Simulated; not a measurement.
Runs of the program on GdTe. Symmetry: Fm-3m, No. 225, cubic system. Conventional cell: a = 6.257 Å, b = 6.257 Å, c = 6.257 Å, α = 90.00°, β = 90.00°, γ = 90.00°. Gd (site symmetry m-3m) is surrounded by 6 Te at 3.13 Å. Around Te (site symmetry m-3m) lie 6 Gd at 3.13 Å. The cell comes from a database or a generator and needn't be the stable form of this composition.

```csv
level,spin,U,fixed moment (μB),cutoff (eV),hubbard projectors,double counting,gap on the mesh (eV),pressure (GPa),moment (μB)
PBEsol+U,"collinear, random start",Gd f U = 4 eV,-,420,ortho-atomic (the default),fll (the default),none,-3.5,7.23
PBEsol+U,"collinear, ferromagnetic start",Gd f U = 4 eV,2,420,ortho-atomic (the default),fll (the default),-,1.6,2.00
r2SCAN+U,"collinear, ferromagnetic start",Gd f U = 3 eV,-,500,ortho-atomic (the default),fll (the default),none,-1.0,7.23
PBEsol,"collinear, ferromagnetic start",-,-,420,-,-,none,(a),6.82
PBEsol,"collinear, ferromagnetic start",-,3,420,-,-,-,(b),3.00
```

Alike in all rows: task single point; potentials or basis built-in PAW; cell as given; k mesh 5 × 5 × 5; smearing gaussian 0.05 eV.

Question: Fill in the values left out.

Answer: (a) -3.0; (b) -0.5.

Caveats: spin-orbit coupling is left out, which moves the levels of the heavy elements; a cell with one magnetic atom can't hold antiferromagnetic order, which such compounds often take; the PAW data sets come from PBE, with cores solved anew for the run's functional, which leaves a small shift of forces and pressure; the magnetic or orbital state may not be the lowest (some runs); the total moment is fixed, so each spin has its own Fermi level (some runs); the thresholds are loose for stress (some runs); without U or exact exchange the f levels are misplaced, which can close gaps and shift moments and volumes (some runs).

A k mesh can miss the band edges, and the runs leave out spin-orbit coupling on Gd, Te.

A gap of «none» marks a metal or a gap under the smearing width.

Wall time of the runs with 2 atoms in the input: r2SCAN+U single point, 9.1 s; PBEsol single point (2 runs), 2.1 to 51 s each; PBEsol+U single point (2 runs), 3.8 to 66 s each. They ran on 2 threads of Arm Neoverse V1. Launch command: `dft run input.yaml --threads 2 --pin off --max-ram 5632MiB --backend cpu --events-out ev --progress --plain --runs-dir out`. This isn't a like-for-like benchmark. The hosts were shared, so the times are rough. The program was a development build.
